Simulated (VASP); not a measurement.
Wanted: the native input for a VASP 6.6.1 run.

```yaml
Task: single point
Functional: PBEsol
Potentials_or_basis: VASP PAW PBE potentials, release 64 (B)
Cutoff: 520 eV
k_mesh: 10 × 10 × 10
Occupations: gaussian, width 0.1 eV
Spin: no spin polarisation
Dipole_correction: no
Further_INCAR_settings: ALGO = Normal; EDIFF = 1e-07; NBANDS = 8
```

The structure of B lies in POSCAR:

```
B
1.0
    0.0000000000      1.5425117484      1.5425117484
    1.5425117484      0.0000000000      1.5425117484
    1.5425117484      1.5425117484      0.0000000000
B
1
Direct
    0.0000000000      0.0000000000      0.0000000000
```

The cell was built by a generator and needn't be a form met in nature.

The input as run:

INCAR

```
PREC = Accurate ; ENCUT = 520
EDIFF = 1E-7 ; ISMEAR = 0
SIGMA = 0.1 ; LREAL = F
LASPH = T ; NELM = 100
ALGO = Normal ; ISIF = 2
LWAVE = F ; LCHARG = F
GGA = PS ; NBANDS = 8
```

KPOINTS

```
Automatic mesh
0
Gamma
  10 10 10
```

Potentials or basis: VASP PAW PBE potentials, release 64 (B).

Command:

```bash
$ cat potpaw_PBE.64/B/POTCAR > POTCAR
$ mpirun -np 1 vasp_std > vasp.out
```

Results of the run:

```yaml
Pressure: -42.8 GPa
Band_gap_on_the_k_mesh: none (metal or under the smearing width)
```

Caveat: the pressure on the cell as given is tens of GPa; the PAW data sets were made with another functional, which shifts forces and pressure a little.

It took 1.1 s on 1 thread of Intel(R) Xeon(R) 6975P-C (Granite Rapids) (shared host), peak memory 0.11 GiB.
